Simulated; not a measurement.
# LaC₂: stable or not

The cell was reached from a generator's guess, though it ends in a space group that the Crystallography Open Database lists for this formula.

These are results of DFT PBE, scalar-relativistic, plane waves, PAW, not measurements. The final run on the 3-atom cell used 420 eV, a Γ-centred 16×16×16 mesh, 0.10 eV smearing and no spin polarisation.

```cif
data_structure
_symmetry_space_group_name_H-M 'P 1'
_symmetry_Int_Tables_number 1
_cell_length_a 4.3146
_cell_length_b 4.3146
_cell_length_c 4.3146
_cell_angle_alpha 125.505
_cell_angle_beta 125.505
_cell_angle_gamma 80.703
_cell_volume 51.32
loop_
_atom_site_label
_atom_site_type_symbol
_atom_site_fract_x
_atom_site_fract_y
_atom_site_fract_z
_atom_site_occupancy
La1 La 0.00000 0.00000 0.00000 1
C1 C 0.40156 0.40156 0.00000 1
C2 C 0.59844 0.59844 0.00000 1
```

Formation energies are uncorrected and refer to the elements' standard structures at the same level.

Question: These tests were run: energy against the elements; random kick, then relaxation without symmetry; phonons at Γ. What do they show?

Answer:

| test | result |
| --- | --- |
| energy against the elements | −0.16 eV/atom |
| random kick, then relaxation without symmetry | returns |
| phonons at Γ | lowest optical mode 269 cm⁻¹ |

It fails none of these tests. Whether a mixture of other phases lies lower isn't tested here. Phonons away from Γ weren't computed.

An odd number of electrons in the primitive cell allows no gap without spin; a larger cell or a magnetic state could open one. The cell is a metal run without spin; a magnetic state may lie lower. The reference form of C is held partly by dispersion forces, which this level lacks. The kick test ran on a coarse mesh. The run for the phonons used a 16×16×16 k mesh and Fermi–Dirac smearing of 0.15 eV.

Wall-clock times, where recorded: PBE single point (3 atoms), 2.9 s; PBE cell relaxation (2 runs, 3 atoms), 59 to 66 s each; PBE phonon run, 6.9 min. They ran on one thread of Arm Neoverse V1. Launch command: `dft run input.yaml --threads 1 --pin off --max-ram 2048MiB --backend cpu --events-out ev --progress --plain --runs-dir out`. This isn't a like-for-like benchmark. The hosts were shared, and the program was a development build.
